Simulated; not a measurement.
Relaxing rhodium (diamond)

The calculation used an electronic-structure code, DFT, RPBE, plane waves (420 eV) with PAW, scalar-relativistic. The PAW files were generated under PBE, with cores re-solved for the functional.

k-point mesh 10×10×10, Fermi-Dirac smearing 0.1 eV, no spin polarisation. Cell and atoms relax.

Starting structure:

```
Rh
1.0
     0.00000    2.64786    2.64786
     2.64786    0.00000    2.64786
     2.64786    2.64786    0.00000
Rh
2
Direct
  0.12500 0.12500 0.12500
  0.87500 0.87500 0.87500
```

Problem. What cell does the relaxation end in?

Solution. Fd-3m with a = 5.563 Å; 21.52 Å³ per atom against 18.56 at the start (15.9 %).

Problem. How much energy does the relaxation gain?

Solution. 195.8 meV per atom.

Path of the relaxation (the plane waves are chosen anew near the end, which can shift the energy a little):

| step | E − E(final) (meV/atom) | V (Å³/atom) | P (GPa) | max force (eV/Å) |
| --- | --- | --- | --- | --- |
| 0 | 195.84 | 18.565 | 24.67 | 0.000 |
| 1 | 2.09 | 21.414 | 0.51 | 0.000 |
| 2 | 1.99 | 21.483 | 0.13 | 0.000 |
| 3 | 2.00 | 21.506 | 0.00 | 0.000 |
| 4 | 0.00 | 21.506 | 0.05 | 0.000 |
| 5 | 0.00 | 21.516 | 0.00 | 0.000 |
| 6 | 0.00 | 21.516 | 0.00 | 0.000 |

The RPBE relaxation behind this (2 atoms in its input) took 6.3 s on 2 threads of Arm Neoverse V1. The host was shared, so the time is rough. The program was a development build.
